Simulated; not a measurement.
## Cost of a DFT run on Li2MoF6

```yaml
crystal:
  lattice:
    - [4.6863, 0.0, 0.0]
    - [0.0, 4.6863, 0.0]
    - [0.0, 0.0, 9.191]
  atoms:
    - { symbol: Li, position: [0.0, 0.0, 0.3353708332] }
    - { symbol: Li, position: [0.5, 0.5, 0.8353708332] }
    - { symbol: Li, position: [0.5, 0.5, 0.1646291668] }
    - { symbol: Li, position: [0.0, 0.0, 0.6646291668] }
    - { symbol: Mo, position: [0.0, 0.0, 0.0], spin: 2.0 }
    - { symbol: Mo, position: [0.5, 0.5, 0.5], spin: 2.0 }
    - { symbol: F, position: [0.3042693887, 0.3042714214, 0.3373442384] }
    - { symbol: F, position: [0.1957285786, 0.8042693887, 0.8373442384] }
    - { symbol: F, position: [0.6957306113, 0.6957285786, 0.3373442384] }
    - { symbol: F, position: [0.8042714214, 0.1957306113, 0.8373442384] }
    - { symbol: F, position: [0.8042693887, 0.1957285786, 0.1626557616] }
    - { symbol: F, position: [0.6957285786, 0.6957306113, 0.6626557616] }
    - { symbol: F, position: [0.1957306113, 0.8042714214, 0.1626557616] }
    - { symbol: F, position: [0.3042714214, 0.3042693887, 0.6626557616] }
    - { symbol: F, position: [0.2948687657, 0.2948687657, 0.0] }
    - { symbol: F, position: [0.2051312343, 0.7948687657, 0.5] }
    - { symbol: F, position: [0.7051312343, 0.7051312343, 0.0] }
    - { symbol: F, position: [0.7948687657, 0.2051312343, 0.5] }
magnetization:
  spin_polarized: true
kpoints:
  mp_grid: { grid: [7, 7, 4] }
scf:
  occupations: { method: fermi_dirac, width: 0.05 }
hamiltonian:
  xc: r2scan
  pseudopotentials: { kind: paw }
output:
  forces: true
  stress: true
  populations: true
  efg:
    quadrupole_moments_barn: { Li: -0.0401, Mo: -0.022 }
    contact_densities: true
  write_density: true
  write_potential: true
  elf: true
  volumetric_format: npy
```

```sh
dft run input.yaml --threads 1 --pin off --max-ram 3072MiB --backend cpu --events-out ev --progress --plain --runs-dir out
```

It runs on 1 thread of Arm Neoverse V2 (aarch64; 8 cores open to the job, memory cap 3.0 GiB, no GPU), a shared host with a load of 0.4 a core.

Problem. Estimate the wall time and the peak memory.

Solution. About 7.1 min of wall time (7.2 min of CPU time) and 1.9 GiB. The run holds 124 valence electrons in 82 bands, about 5113 plane waves a k-point and 30 irreducible k-points, and took 21 SCF iterations. Times on a shared host vary by tens of per cent.
